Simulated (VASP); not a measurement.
# InAs (F-43m) in VASP: notebook

Runs on InAs. Level: PBEsol. Tasks: relaxation of cell and atoms.

Everything below comes from runs of VASP 6.6.1. Logs are shortened: lines on timing, memory, paths and dates and some standing lists are left out, and cuts for length are marked.

## (1) The crystal as given

Symmetry: F-43m, No. 216, cubic system. Conventional cell: a = 6.036 Å, b = 6.036 Å, c = 6.036 Å, α = 90.00°, β = 90.00°, γ = 90.00°. Around In (site symmetry -43m) lie 4 As at 2.61 Å. Around As (site symmetry -43m) lie 4 In at 2.61 Å.

The cell was built by a generator and needn't be a form met in nature.

## (2) Relaxation of cell and atoms, PBEsol

The input, INCAR:

```
SYSTEM = InAs
  ALGO = Normal
  EDIFF = 1E-6
  EDIFFG = -0.01
  ENCUT = 600
  GGA = PS
  IBRION = 2
  ISIF = 3
  ISMEAR = 0
  KPAR = 2
  LASPH = .True.
  LCHARG = .False.
  LREAL = .False.
  LWAVE = .False.
  NELM = 80
  NSW = 90
  PREC = Accurate
  SIGMA = 0.03
```

The input, KPOINTS:

```
k-points
0
Gamma
  10 10 10
  0 0 0
```

The input, POSCAR:

```
InAs
1.0
    0.0000000000      3.0180000000      3.0180000000
    3.0180000000      0.0000000000      3.0180000000
    3.0180000000      3.0180000000      0.0000000000
In As
1 1
Direct
    0.0000000000      0.0000000000      0.0000000000
    0.2500000000      0.2500000000      0.2500000000
```

Potentials or basis: VASP PAW PBE potentials, release 64 (In_d, As).

Started as:

```
$ cat potpaw_PBE.64/In_d/POTCAR potpaw_PBE.64/As/POTCAR > POTCAR
$ mpirun -np 2 vasp_std > vasp.out
```

OUTCAR:

```text
SYSTEM = InAs
   EDIFF = 1E-6
   EDIFFG = -0.01
   ENCUT = 600
   GGA = PS
   IBRION = 2
   ISIF = 3
   ISMEAR = 0
   LASPH = .True.
   LREAL = .False.
   NELM = 80
   NSW = 90
   PREC = Accurate

 ion  position               nearest neighbor table
   1  0.000  0.000  0.000-   2 2.61   2 2.61   2 2.61   2 2.61
   2  0.250  0.250  0.250-   1 2.61   1 2.61   1 2.61   1 2.61

  LATTYP: Found a face centered cubic cell.
 ALAT       =     6.0360000000

  Lattice vectors:

 A1 = (   0.0000000000,   3.0180000000,   3.0180000000)
 A2 = (   3.0180000000,   0.0000000000,   3.0180000000)
 A3 = (   3.0180000000,   3.0180000000,   0.0000000000)

Analysis of symmetry for initial positions (statically):
=====================================================================
 Subroutine PRICEL returns:
 Original cell was already a primitive cell.

 Routine SETGRP: Setting up the symmetry group for a
 face centered cubic supercell.

 Subroutine GETGRP returns: Found 24 space group operations
 (whereof 24 operations were pure point group operations)
 out of a pool of 48 trial point group operations.

The static configuration has the point symmetry T_d .

Analysis of symmetry for dynamics (positions and initial velocities):
=====================================================================
 Subroutine PRICEL returns:
 Original cell was already a primitive cell.

 Routine SETGRP: Setting up the symmetry group for a
 face centered cubic supercell.

 Subroutine GETGRP returns: Found 24 space group operations
 (whereof 24 operations were pure point group operations)
 out of a pool of 48 trial point group operations.

The dynamic configuration has the point symmetry T_d .

 Subroutine INISYM returns: Found 24 space group operations
 (whereof 24 operations are pure point group operations),
 and found     1 'primitive' translations

----------------------------------------------------------------------------------------

                                     Primitive cell

  volume of cell :      54.9778

  direct lattice vectors                    reciprocal lattice vectors
     0.000000000  3.018000000  3.018000000    -0.165672631  0.165672631  0.165672631
     3.018000000  0.000000000  3.018000000     0.165672631 -0.165672631  0.165672631
     3.018000000  3.018000000  0.000000000     0.165672631  0.165672631 -0.165672631

  length of vectors
     4.268096531  4.268096531  4.268096531     0.286953414  0.286953414  0.286953414

  position of ions in fractional coordinates (direct lattice)
     0.000000000  0.000000000  0.000000000
     0.250000000  0.250000000  0.250000000

  ion indices of the primitive-cell ions
   primitive index   ion index
                 1           1
                 2           2

----------------------------------------------------------------------------------------

 KPOINTS: k-points

Automatic generation of k-mesh.
 Grid dimensions read from file:
 generate k-points for:   10   10   10

 Generating k-lattice:

  Cartesian coordinates                     Fractional coordinates (reciprocal lattice)
    -0.016567263  0.016567263  0.016567263     0.100000000  0.000000000  0.000000000
     0.016567263 -0.016567263  0.016567263     0.000000000  0.100000000  0.000000000
     0.016567263  0.016567263 -0.016567263     0.000000000  0.000000000  0.100000000

  Length of vectors
     0.028695341  0.028695341  0.028695341

  Shift w.r.t. Gamma in fractional coordinates (k-lattice)
     0.000000000  0.000000000  0.000000000

 Subroutine IBZKPT returns following result:
 ===========================================

 Found     47 irreducible k-points:

 Following reciprocal coordinates:
            Coordinates               Weight
  0.000000  0.000000  0.000000      1.000000
  0.100000  0.000000  0.000000      8.000000
  0.200000  0.000000  0.000000      8.000000
  0.300000  0.000000  0.000000      8.000000
  0.400000  0.000000  0.000000      8.000000
  0.500000  0.000000  0.000000      4.000000
[... 16 lines left out ...]
  0.300000  0.300000  0.000000      6.000000
  0.400000  0.300000  0.000000     24.000000
 [... further k-points ...]
   k-points           NKPTS =     47   k-points in BZ     NKDIM =     47   number of bands    NBANDS=     13
   number of dos      NEDOS =    301   number of ions     NIONS =      2
   total plane-waves  NPLWV =  46656
   dimension x,y,z NGX =    36 NGY =   36 NGZ =   36
   dimension x,y,z NGXF=    72 NGYF=   72 NGZF=   72
   ions per type =               1   1
   NGX,Y,Z   is equivalent  to a cutoff of  14.02, 14.02, 14.02 a.u.
   NGXF,Y,Z  is equivalent  to a cutoff of  28.04, 28.04, 28.04 a.u.
 SYSTEM =  InAs
   PREC   = accura    normal or accurate (medium, high low for compatibility)
   ISTART =      0    job   : 0-new  1-cont  2-samecut
   ICHARG =      2    charge: 1-file 2-atom 10-const
   ISPIN  =      1    spin polarized calculation?
   LNONCOLLINEAR =      F non collinear calculations
   LSORBIT =      F    spin-orbit coupling
   LASPH  =      T    aspherical Exc in radial PAW
   ENCUT  =  600.0 eV  44.10 Ry    6.64 a.u.   8.52  8.52  8.52*2*pi/ulx,y,z
   NELM   =     80;   NELMIN=  2; NELMDL= -5     # of ELM steps
   EDIFF  = 0.1E-05   stopping-criterion for ELM
   LREAL  =      F    real-space projection
   EDIFFG = -.1E-01   stopping-criterion for IOM
   NSW    =     90    number of steps for IOM
   IBRION =      2    ionic relax: 0-MD 1-quasi-New 2-CG
   NFREE  =      1    steps in history (QN), initial steepest desc. (CG)
   ISIF   =      3    stress and relaxation
   ISYM   =      2    0-nonsym 1-usesym 2-fastsym
   POTIM  = 0.5000    time-step for ionic-motion
   TEBEG  =    0.0;   TEEND  =   0.0 temperature during run
   PSTRESS=    0.0 pullay stress
   NELECT =      18.0000    total number of electrons
   NUPDOWN=      -1.0000    fix difference up-down
   EMIN   =  10.00;   EMAX   =-10.00  energy-range for DOS
   EFERMI =   0.00;   METHOD = LEGACY
   ISMEAR =     0;   SIGMA  =   0.03  broadening in eV -4-tet -1-fermi 0-gaus
   EFERMI_NEDOS =   21; number of points for ismear=-14 and -15
   IALGO  =     38    algorithm
   IMIX   =      4    mixing-type and parameters
     AMIX     =   0.40;   BMIX     =  1.00
     AMIX_MAG =   1.60;   BMIX_MAG =  1.00
  volume/ion in A,a.u.               =      27.49       185.50
  Fermi-wavevector in a.u.,A,eV,Ry     =   1.128331  2.132236 17.321990  1.273130
  Thomas-Fermi vector in A             =   2.265020
   LORBIT       =      0    0 simple, 1 ext, 2 COOP (PROOUT), +10 PAW based schemes
   GGA     = PS    functional components
   LHFCALC =     F    Hartree Fock is set to
   AEXX    =    0.0000 exact exchange contribution
   IVDW    =     0    specifies the selected vdW correction
   LEPSILON=     F    determine dielectric tensor
   LRPA    =     F    only Hartree local field effects (RPA)
 conjugate gradient relaxation of ions
 non-spin polarized calculation
 Gauss-broadening in eV      SIGMA  =   0.03
  energy-cutoff  :      600.00
  volume of cell :       54.98
 maximum number of plane-waves:      1854
 NGX is ok and might be reduce to    36
   NGX = 17   NGY = 17   NGZ = 17

--------------------------------------- Ionic step        1  -------------------------------------------

 number of electron      18.0000003 magnetization

 Free energy of the ion-electron system (eV)
  ---------------------------------------------------
  ext. energy  EPLUGINS =         0.00000000
  ---------------------------------------------------
  free energy    TOTEN  =        -8.48258744 eV

  energy without entropy =       -8.48254116  energy(sigma->0) =       -8.48256430

 E-fermi :   4.4372     XC(G=0):  -9.3082

 val. band max:        4.4280757956   @ k =   0.0000   0.0000   0.0000
 cond. band min:       5.3138913390   @ k =   0.5000   0.0000   0.0000
 fundamental gap:      0.8858155434
 Fermi energy:         4.4372128700

 k-point     1 :       0.0000    0.0000    0.0000
  band No.  band energies     occupation
      1      -9.9157      2.00000
      2      -9.9157      2.00000
      3      -9.9157      2.00000
      4      -9.7854      2.00000
      5      -9.7854      2.00000
      6      -7.4982      2.00000
      7       4.1730      2.00000
      8       4.4281      1.33333
      9       4.4281      1.33333
     10       4.4281      1.33333
     11       8.2865      0.00000
     12       8.2865      0.00000
     13       8.2865      0.00000

 k-point     2 :       0.1000    0.0000    0.0000
  band No.  band energies     occupation
      1      -9.9299      2.00000
      2      -9.9117      2.00000
      3      -9.9117      2.00000
      4      -9.7855      2.00000
      5      -9.7855      2.00000
      6      -7.3919      2.00000
      7       2.8805      2.00000
      8       4.2966      2.00000
      9       4.2966      2.00000
     10       5.3430      0.00000
     11       8.3433      0.00000
     12       8.4787      0.00000
     13       8.4787      0.00000
[... 401 lines left out ...]
 VOLUME and BASIS-vectors are now :
 -----------------------------------------------------------------------------
  energy-cutoff  :      600.00
  volume of cell :       57.21
      direct lattice vectors                 reciprocal lattice vectors
     0.000000000  3.058384206  3.058384206    -0.163485019  0.163485019  0.163485019
     3.058384206 -0.000000000  3.058384206     0.163485019 -0.163485019  0.163485019
     3.058384206  3.058384206  0.000000000     0.163485019  0.163485019 -0.163485019

 POSITION                                       TOTAL-FORCE (eV/Angst)
 -----------------------------------------------------------------------------------
      3.05838     -0.00000      3.05838        -0.000000      0.000000      0.000000
      1.52919      1.52919      1.52919         0.000000     -0.000000     -0.000000
 -----------------------------------------------------------------------------------
    total drift:                               -0.000000     -0.000000     -0.000000

  FREE ENERGIE OF THE ION-ELECTRON SYSTEM (eV)
  ---------------------------------------------------
  free  energy   TOTEN  =        -8.4884693400 eV

  energy  without entropy=       -8.4884230613  energy(sigma->0) =       -8.48844620

--------------------------------------- Ionic step        3  -------------------------------------------

 number of electron      18.0000003 magnetization

 Free energy of the ion-electron system (eV)
  ---------------------------------------------------
  ext. energy  EPLUGINS =         0.00000000
  ---------------------------------------------------
  free energy    TOTEN  =        -8.49004261 eV

  energy without entropy =       -8.48999633  energy(sigma->0) =       -8.49001947

 E-fermi :   4.1651     XC(G=0):  -9.1897

 val. band max:        4.1559976113   @ k =   0.0000   0.0000   0.0000
 cond. band min:       4.9842054565   @ k =   0.5000   0.0000   0.0000
 fundamental gap:      0.8282078452
 Fermi energy:         4.1651346841

 k-point     1 :       0.0000    0.0000    0.0000
  band No.  band energies     occupation
      1     -10.1329      2.00000
      2     -10.1329      2.00000
      3     -10.1329      2.00000
      4     -10.0138      2.00000
      5     -10.0138      2.00000
      6      -7.5955      2.00000
      7       3.7638      2.00000
      8       4.1560      1.33333
      9       4.1560      1.33333
     10       4.1560      1.33333
     11       8.0026      0.00000
     12       8.0026      0.00000
     13       8.0026      0.00000

 k-point     2 :       0.1000    0.0000    0.0000
  band No.  band energies     occupation
      1     -10.1454      2.00000
      2     -10.1293      2.00000
      3     -10.1293      2.00000
      4     -10.0139      2.00000
      5     -10.0139      2.00000
      6      -7.4945      2.00000
      7       2.5749      2.00000
      8       4.0306      2.00000
      9       4.0306      2.00000
     10       4.9895      0.00000
     11       8.0461      0.00000
     12       8.1880      0.00000
     13       8.1880      0.00000
[... 365 lines left out ...]
 VOLUME and BASIS-vectors are now :
 -----------------------------------------------------------------------------
  energy-cutoff  :      600.00
  volume of cell :       56.49
      direct lattice vectors                 reciprocal lattice vectors
     0.000000000  3.045454062  3.045454062    -0.164179131  0.164179131  0.164179131
     3.045454062 -0.000000000  3.045454062     0.164179131 -0.164179131  0.164179131
     3.045454062  3.045454062  0.000000000     0.164179131  0.164179131 -0.164179131

 POSITION                                       TOTAL-FORCE (eV/Angst)
 -----------------------------------------------------------------------------------
      0.00000      0.00000      0.00000        -0.000000     -0.000000     -0.000000
      1.52273      1.52273      1.52273         0.000000      0.000000      0.000000
 -----------------------------------------------------------------------------------
    total drift:                               -0.000000     -0.000000     -0.000000

  FREE ENERGIE OF THE ION-ELECTRON SYSTEM (eV)
  ---------------------------------------------------
  free  energy   TOTEN  =        -8.4900426072 eV

  energy  without entropy=       -8.4899963285  energy(sigma->0) =       -8.49001947

 reached required accuracy - stopping structural energy minimisation
```

It took 32 s on 2 MPI ranks of AMD EPYC 9R45 (Zen 5), shared host; peak memory 0.21 GiB.

Results:

| Quantity | Value |
| --- | --- |
| Free energy | -8.4900 eV |
| Relaxed volume | 28.25 Å³/atom |
| Relaxed cell | a = 4.307 Å, b = 4.307 Å, c = 4.307 Å, α = 60.00°, β = 60.00°, γ = 60.00° |
| Space group after relaxing (to 0.05 Å) | F-43m (No. 216) |
| Energy gained by relaxing | 3.7 meV/atom |
| Ionic steps | 3 |
| Pressure after relaxing | 0.0 GPa |
| Band gap on the k mesh | none (metal or under the smearing width) |

Step by step:
```csv
step,energy change (eV),largest force (eV/Å),pressure (GPa),volume (Å³)
1,0.0000,0.0000,1.62,54.98
2,-0.0059,0.0000,-0.70,57.21
3,-0.0075,0.0000,0.01,56.49
```

Final structure:
```
CELL_PARAMETERS angstrom
0.00000 3.04545 3.04545
3.04545 0.00000 3.04545
3.04545 3.04545 0.00000
ATOMIC_POSITIONS crystal
In 0.00000 0.00000 0.00000
As 0.25000 0.25000 0.25000
```

Levels at points of the mesh, in eV from the Fermi level:
```tsv
k point	band 5	band 6	band 7	band 8	band 9	band 10	band 11	band 12	band 13
(0.00, 0.00, 0.00)	-14.18	-11.76	-0.40	-0.01	-0.01	-0.01	3.84	3.84	3.84
(0.50, 0.00, 0.00)	-14.17	-10.34	-5.71	-0.97	-0.97	0.82	4.60	4.60	6.68
(0.50, 0.50, 0.00)	-14.16	-9.82	-5.80	-2.28	-2.28	1.47	1.97	8.93	9.06
```

Caveat: the PAW data sets were made with another functional, which shifts forces and pressure a little; this crystal is a semiconductor, whose small gap the functional closes, so the metal is an error of the method.

(Part 1 of 2 ends here.)
